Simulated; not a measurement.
Is this AlIn3N4 structure a true minimum?

The cell was found from a structure generator's guess, not taken from experiment.

Level of theory: DFT PBE, scalar-relativistic, plane waves, PAW. Settings: cutoff 420 eV, Γ-centred mesh 10×10×4 on the computed 8-atom cell, Gaussian smearing of 0.01 eV; no spin polarisation.

The cell below (8 atoms, space group P-4m2 (No. 115)) is relaxed within its symmetry.

```
CELL_PARAMETERS angstrom
3.44326 0.00000 0.00000
0.00000 3.44326 0.00000
0.00000 0.00000 9.80559
ATOMIC_POSITIONS crystal
Al 0.00000 0.00000 0.00000
In 0.50000 0.50000 0.23149
In 0.00000 0.00000 0.50000
In 0.50000 0.50000 0.76851
N 0.50000 0.00000 0.09555
N 0.00000 0.50000 0.36582
N 0.50000 0.00000 0.63418
N 0.00000 0.50000 0.90445
```

For the test it was strained at random (σ = 1.5 % a component), the atoms were moved at random (σ = 0.10 Å), and all was relaxed again on a coarse 6×6×2 mesh (in the run’s order of axes) with 0.20 eV smearing, with no symmetry imposed.

Task: Is the structure stable against such a distortion?

Result: It returns, within 1 meV/atom of the unmoved cell on that mesh and with the same symmetry when read at 0.1 Å (C2 at 0.01 Å, so small strains and shifts remain). So it is stable against the distortions that fit this cell and that this random move excites. Modes that don't fit the cell aren't tested. Another cell of AlIn3N4 relaxed alike, in P-43m, lies 12 meV/atom lower, so this cell isn't the stable form at this level.

Wall-clock times with 8 atoms in the input, where recorded: PBE single point, 3.1 s; PBE cell relaxation (3 runs), 13 to 41 s each. They ran on one thread of AMD EPYC 9R45 (Zen 5). Launch command: `dft run input.yaml --threads 1 --pin off --max-ram 2560MiB --backend cpu --events-out ev --progress --plain --runs-dir out`. This isn't a like-for-like benchmark. The hosts were shared, so the times are rough. The program was a development build.
